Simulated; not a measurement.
## AlGaAs₂ (P3m1) at 2 levels of theory

One geometry, relaxed with PBE; plane waves with PAW potentials, scalar-relativistic. No spin polarisation. Gaps are the least over mesh and band path; pressure is positive in compression.

```cif
data_structure
_symmetry_space_group_name_H-M 'P3m1'
_symmetry_Int_Tables_number 156
_cell_length_a 4.0457
_cell_length_b 4.0457
_cell_length_c 6.6596
_cell_angle_alpha 90.000
_cell_angle_beta 90.000
_cell_angle_gamma 120.000
_cell_volume 94.40
loop_
_atom_site_label
_atom_site_type_symbol
_atom_site_symmetry_multiplicity
_atom_site_Wyckoff_symbol
_atom_site_fract_x
_atom_site_fract_y
_atom_site_fract_z
_atom_site_occupancy
Al1 Al 1 a 0.00000 0.00000 0.49881 1
Ga1 Ga 1 c 0.66667 0.33333 0.00077 1
As1 As 1 c 0.66667 0.33333 0.37536 1
As2 As 1 a 0.00000 0.00000 0.87306 1
```

```csv
level,cutoff (eV),k mesh,gap (eV),pressure (GPa)
PBE,420,12×12×4,0.60,0.0
```

Question: What comes out on the same cell with r2SCAN?

Answer:
```tsv
level	cutoff (eV)	k mesh	gap (eV)	pressure (GPa)
r2SCAN	500	12×12×4	1.03	-2.3
```

It was reached by relaxing an invented guess, and it needn't be the stable form of this composition.

Wall times with 4 atoms in the input, where recorded: PBE cell relaxation, 30 s; PBE single point, 1.9 min; r2SCAN single point, 2.6 min. They ran on one thread of Intel Xeon Platinum 8488C (Sapphire Rapids). This isn't a like-for-like benchmark. The hosts were shared, so the times are rough. The program was a development build.
